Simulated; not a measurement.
LaSi2Ir2: energy above given cell and pressure against volume ratio

Plane-wave density functional theory, PAW datasets, Gaussian smearing 0.05 eV: equation of state, the given zero-pressure cell scaled in volume with shape and atoms relaxed. The results are calculated, by an electronic-structure code.

The cell before it is scaled or strained (space group I4/mmm, No. 139):
```
CELL_PARAMETERS angstrom
-2.03670 2.03670 5.10490
2.03670 -2.03670 5.10490
2.03670 2.03670 -5.10490
ATOMIC_POSITIONS crystal
La 0.00000 0.00000 0.00000
Ir 0.75000 0.25000 0.50000
Ir 0.25000 0.75000 0.50000
Si 0.37300 0.37300 0.00000
Si 0.62700 0.62700 0.00000
```

Settings of every row: functional LDA; exact exchange fraction 0; fraction rule fixed; exchange screening 0 Å⁻¹; dispersion none; spin treatment none; moment partition spheres; spin axis none; wave cutoff 420 eV; k mesh 8x8x8.

Atom hubbard u: 0 on all atoms.

Limits: no spin-orbit coupling, which matters for these elements.

```
row  volume ratio  V (Å³/atom)  energy above given cell (meV per atom)  pressure (GPa)
  1          0.96       16.263                                   15.79             7.7
  2          0.98       16.602                                       ?               ?
  3             1       16.941                                       0             0.1
  4          1.02       17.279                                     3.1           -2.97
  5          1.04       17.618                                   12.24           -5.63
```

Question: what energy above given cell and pressure should row 2 give?

Worked fit of energy above given cell. Take u = (V_r/V)^(2/3) − 1 with V_r = 17.11 Å³ an atom, which is twice the finite (Eulerian) strain; such expansions in the strain, on which the Birch-Murnaghan equation of state is built, carry the rest volume and the bulk modulus. The shown rows have u = 0.03443, 0.00664, -0.00653, -0.01932. Least squares give energy above given cell = 0.715 − 225.97 × u + 19272.2 × u² meV per atom; a straight line predicts inner rows, each left out in turn, worse (root mean square 8.5 against 0.18 meV per atom). The rows lie off it by 0.01, -0.06, 0.09, -0.03 (root mean square 0.056 meV per atom). The withheld row has u = 0.0203, so the fit gives 0.715 − 225.97 × (0.0203) + 19272.2 × (0.0203)² = 4.07 meV per atom.

The calculation gave 3.87 meV per atom. The fit lies 0.20 meV per atom (5.2 % of the value, 1.3 % of the column's range) above it; its largest miss of a shown row is 0.09 meV per atom.

Worked fit of pressure. Take u = (V_r/V)^(2/3) − 1 with V_r = 17.11 Å³ an atom, which is twice the finite (Eulerian) strain; such expansions in the strain, on which the Birch-Murnaghan equation of state is built, carry the rest volume and the bulk modulus. The shown rows have u = 0.03443, 0.00664, -0.00653, -0.01932. Least squares give pressure = −1.491 + 233.17 × u + 980.4 × u² GPa; a straight line predicts inner rows, each left out in turn, worse (root mean square 0.43 against 0.0027 GPa). All shown rows lie on it to the printed digit. The pressure vanishes at u = 0.0062, or V = 16.95 Å³ an atom, and there the bulk modulus with shape and atoms relaxed is B = −V dP/dV = (2/3)(1 + u) dP/du = 165 GPa. The withheld row has u = 0.0203, so the fit gives −1.491 + 233.17 × (0.0203) + 980.4 × (0.0203)² = 3.65 GPa.

The calculation gave 3.64 GPa. The fit lies 0.01 GPa (0.075 % of the column's range) above it, one unit of the last digit.

Timing: 5 of the runs behind this (LDA fixed-volume relaxation; inputs of 5 atoms) took 6.4 to 7.5 s of wall time each (median 7 s), on 8 threads of Arm Neoverse V1. Launch command: `dft run input.yaml --threads 8 --pin off --max-ram 12288MiB --backend cpu --events-out ev --progress --plain --runs-dir out`. The hosts were shared, so the times are rough. The program was a development build.
